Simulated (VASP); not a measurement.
The system is BeCdO2.

```
Be Cd O
1.0
     3.05030    0.00000    0.00000
    -1.52515    2.64164    0.00000
     0.00000    0.00000    5.44214
Be Cd O
1 1 2
Direct
  0.33333 0.66667 0.01461
  0.66667 0.33333 0.52170
  0.33333 0.66667 0.29861
  0.66667 0.33333 0.91508
```

The cell was built by a generator and needn't be a form met in nature.

Base run:

| Item | Value |
| --- | --- |
| Program | VASP 6.6.1 |
| Functional | r2SCAN |
| Potentials or basis | VASP PAW PBE potentials, release 64 (Be, Cd, O) |
| Cutoff | 520 eV |
| k mesh | 6 × 6 × 4 |
| Occupations | gaussian, width 0.01 eV |
| Spin | no spin polarisation |

Its results: band gap on the k mesh 1.25 eV, direct; pressure 1.7 GPa; largest force 0.267 eV/Å.

Problem. The run is repeated on the same cell with these changes: functional from r2SCAN to HSE06; k mesh from 6 × 6 × 4 to 6 × 6 × 2. What comes out?

Solution. Band gap on the k mesh 2.25 eV, direct; pressure 1.1 GPa; largest force 0.119 eV/Å.

Several settings changed at once, so the effect can't be laid on one alone.

Caveats: some runs use coarse meshes; the PAW data sets were made with another functional, which shifts forces and pressure a little.

Wall-clock times with 4 atoms in the input: r2SCAN single point, 73 s; HSE06 single point, 21 min. They ran on one MPI rank of AMD EPYC 7R13 (Zen 3). Launch command: `mpirun -np 1 vasp_std > vasp.out`. The times give a sense of scale, and aren't a controlled comparison. The hosts were shared with other jobs.
